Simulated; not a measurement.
**YSb (P6_3/mmc, relaxed from a wurtzite start): equation of state and elastic constants**

The task here is to estimate one member of a computed series from the others.

Computed with an electronic-structure code (DFT PBEsol, scalar-relativistic, plane waves, PAW, unless a step's input says otherwise).

### The starting structure

The structure is hexagonal, space group P6_3/mmc (No. 194). Conventional cell: a = 5.214 Å, b = 5.214 Å, c = 6.045 Å, α = 90.00°, β = 90.00°, γ = 120.00°. Around Y (site symmetry -6m2) lie 5 Sb at 3.01 to 3.02 Å. Sb (site symmetry -6m2) is surrounded by 5 Y at 3.01 to 3.02 Å.

Structure file:

```xyz
4
Lattice="5.2139 0.0000 0.0000 -2.6070 4.5154 0.0000 0.0000 0.0000 6.0450" Properties=species:S:1:pos:R:3 pbc="T T T"
Y     2.6070    1.5051    0.3784
Y     0.0000    3.0103    3.4009
Sb    2.6070    1.5051    3.4009
Sb    0.0000    3.0103    0.3784
```

This cell comes from an earlier session at PBEsol: 35.580 Å³/atom at 0.00 GPa, on a 8×8×4 mesh.

Volume factors to run: 0.980, 1.020, 0.960, 1.040.

Set-up of the first run:

Contents of input.yaml:

```yaml
crystal:
  lattice:
    - [5.1789538195, 0.0, 0.0]
    - [-2.5894769097, 4.4851055727, 0.0]
    - [0.0, 0.0, 6.0044756174]
  atoms:
    - { symbol: "Y", position: [0.6666666667, 0.3333333333, 0.0626] }
    - { symbol: "Y", position: [0.3333333333, 0.6666666667, 0.5626] }
    - { symbol: Sb, position: [0.6666666667, 0.3333333333, 0.5626] }
    - { symbol: Sb, position: [0.3333333333, 0.6666666667, 0.0626] }
basis:
  ecutwfc: 420
  ecutrho_ratio: 4
kpoints:
  mp_grid: { grid: [8, 8, 4] }
hamiltonian:
  xc: pbesol
scf:
  occupations: { method: gaussian, width: 0.05 }
output:
  forces: true
  stress: true
  eigenvalues: true
relax:
  f_tol: 0.01
  max_steps: 40
  cell: { stress_tol: 0.1, fix: [volume] }
```

Launch:

```
> dft run input.yaml --threads 4 --pin off --max-ram 4096MiB --backend cpu --events-out ev --progress --plain --runs-dir out
```

Steps of the session up to this table: Scaling the volume by 0.980; Volume × 1.020; Scaling the volume by 0.960; Volume × 1.040.

One table of the session follows, with a row left open; its other results are not shown here.

It belongs to the step «Energy and pressure against volume». 

```
volume (Å³/atom)  energy (meV/atom)  pressure (GPa)
          34.157               9.30            2.17
          34.868               2.25            1.02
          35.580               0.00            0.00
          36.291                  ?               ?
          37.003               8.13           -1.77
```

Estimate the missing values for volume (Å³/atom) = 36.291.

Worked estimate for «energy (meV/atom)». A straight line through the neighbours (35.580, 0.00) and (37.003, 8.13) gives 0.00 + (8.13 − 0.00) × (36.291 − 35.580) / (37.003 − 35.580) = 4.06; a parabola fitted to 3 rows on both sides gives 1.96.

**Answer.** energy (meV/atom): 2.11; pressure (GPa): -0.92. In «energy (meV/atom)» the line misses by +1.95 and the parabola by -0.15.

Limits of these values: Warnings in the runs' records: structure snapped to symmetry.

Wall-clock times with 4 atoms in the input, where recorded: PBEsol fixed-volume relaxation (4 runs), 8.3 to 14 s each; PBEsol single point, 23 s; PBEsol elastic-constant run, 1.9 min. They ran on 4 threads (processor not recorded). This isn't a like-for-like benchmark. The program was a development build.
